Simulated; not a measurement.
# Optical constants of AlGaAsN

Method: DFT PBEsol, scalar-relativistic, plane waves, PAW. Cutoff 420 eV, 12×12×8 k-points (Γ-centred), Fermi-Dirac smearing of 0.15 eV. No spin polarisation.

Relaxed structure:
```
Al Ga As N
1.0
     3.61115    0.00000    0.00000
     0.00000    3.50874    0.00000
     0.00000    0.00000    5.05153
Al Ga As N
1 1 1 1
Direct
  0.50000 0.50000 0.56499
  0.00000 0.00000 0.94138
  0.00000 0.50000 0.25515
  0.50000 0.00000 0.73848
```

The cell was built by swapping an element in a database structure (itself possibly hypothetical) and relaxing; it need not be the stable form of this composition. In a metal these results depend on the k mesh and the smearing.

Independent-particle response (no local fields, no excitons) on a 20×20×14 mesh, broadened by 0.1 eV; the Drude term is undamped and its weight carries the smearing above, which sets much of it in a semimetal. The run couldn't bound its error over part or most of this range, so small peaks and near ties are unsure. Light polarised along y. ε₁ lacks the small share of bands above those solved.

**Question.** Tabulate ε₁ and ε₂ against photon energy.

**Answer.**
```tsv
E (eV)	ε₁	ε₂
0.2	-277.67	10.99
0.5	-38.31	3.39
0.8	-9.78	2.19
1.1	-0.86	1.75
1.4	3.23	1.98
1.7	5.00	2.28
2.0	6.33	2.47
2.3	7.08	2.67
2.6	8.02	2.77
2.9	9.07	3.27
3.2	9.65	4.63
3.5	9.93	6.27
3.8	8.65	7.95
4.1	8.39	7.74
4.4	8.13	8.73
4.7	7.04	9.34
5.0	8.45	10.61
5.3	5.72	11.95
5.6	2.81	14.54
5.9	-0.70	12.35
6.2	-1.42	10.54
6.5	-2.29	8.51
6.8	-1.40	7.28
7.1	-0.86	7.49
7.4	-1.24	7.74
7.7	-2.81	7.86
8.0	-3.96	6.45
8.3	-3.45	4.90
8.6	-3.25	4.49
8.9	-3.17	3.91
9.2	-2.98	3.28
9.5	-2.59	3.05
9.8	-2.74	2.81
10.1	-2.52	2.29
10.4	-2.03	2.23
10.7	-2.15	2.02
11.0	-2.08	1.76
11.3	-1.81	1.54
11.6	-1.65	1.50
11.9	-1.61	1.33
```

**Question.** Where is the highest local maximum of ε₂ between 0.3 and 12 eV?

**Answer.** At 5.6 eV, where ε₂ = 14.5.

Cost: 1 run of about 7.5 core-minutes, on Intel Xeon 6975P-C (Granite Rapids) (shared hosts).